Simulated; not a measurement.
**Cu2F: convergence with k mesh**

Input of the first run (k mesh 3 × 3 × 4); the others differ in this setting and in those tied to it:

input.yaml

```yaml
crystal:
  lattice:
    - [-1.24269723, 1.7704366, 3.72537847]
    - [1.24269723, -1.7704366, 3.72537847]
    - [1.24269723, 1.7704366, -3.72537847]
  atoms:
    - { symbol: Cu, position: [0.351621, 0.349601, -0.002704] }
    - { symbol: Cu, position: [0.654192, 0.631545, -0.00367] }
    - { symbol: F, position: [0.000503, 0.019145, 0.017714] }
hamiltonian:
  xc: pbesol
  pseudopotentials: { kind: paw }
kpoints:
  mp_grid: { grid: [3, 3, 4] }
scf:
  occupations: { method: fermi_dirac, width: 0.1 }
output:
  forces: true
  stress: true
  eigenvalues: true
```

Potentials or basis: built-in PAW.

The run is started by

```bash
$ dft run input.yaml --threads 2 --pin off --max-ram 5632MiB --backend cpu --events-out ev --progress --plain --runs-dir out
```

The cell isn't the ideal one: atoms moved at random, drawn with an rms of 0.05 Å.

The cell was built by a generator and needn't be a form met in nature.

Hardware: 2 threads of Arm Neoverse V1 (shared host).

**Question.** The values tried are 3 × 3 × 4, 3 × 4 × 5, 4 × 5 × 6, 5 × 6 × 7, 6 × 8 × 9, 8 × 10 × 12, 9 × 13 × 15, 11 × 15 × 18, 14 × 18 × 21, loosest first. From which on does the energy stay within 1 meV/atom of the tightest run that finished?

**Answer.** From 8 × 10 × 12 on.

```
      k mesh  energy less the tightest run, at zero smearing (meV/atom)  pressure (GPa)  largest force (eV/Å)  SCF cycles  CPU time (s)  peak memory (GiB)
   3 × 3 × 4                                                     -19.95            3.63                 2.226           9           2.3               0.28
   3 × 4 × 5                                                       8.02            3.95                 2.246           7             3                0.3
   4 × 5 × 6                                                      -2.46            3.72                 2.226           9           6.2               0.34
   5 × 6 × 7                                                       2.25            3.91                 2.231           9            10               0.37
   6 × 8 × 9                                                      -2.46            3.79                 2.232           9            21               0.45
 8 × 10 × 12                                                       0.44            3.83                 2.226           9            46               0.63
 9 × 13 × 15                                                       0.30            3.82                 2.223           9            81               0.91
11 × 15 × 18                                                       0.12            3.81                 2.225           9           140                1.3
14 × 18 × 21                                                       0.00            3.82                 2.225           9           260                2.1
```

Against the tightest run, the pressure stays within 0.1 GPa from 4 × 5 × 6 on; the largest force stays within 0.005 eV/Å from 8 × 10 × 12 on. Meshes of other sizes hit other points, so gaps and Fermi surfaces needn't settle smoothly. The tightest run that finished is the yardstick and may itself not be fully converged.

Caveat, for the tightest run too: the pressure holds a Pulay correction of +0.5 GPa for the finite cutoff; an odd number of electrons without spin polarisation forces a metal; a magnetic or distorted state may lie lower; the run has no spin polarisation; semilocal functionals often make such compounds metallic where correlation or magnetic order opens a gap, which also shifts bond lengths; the PAW data sets come from PBE, with cores solved anew for the run's functional, which leaves a small shift of forces and pressure.
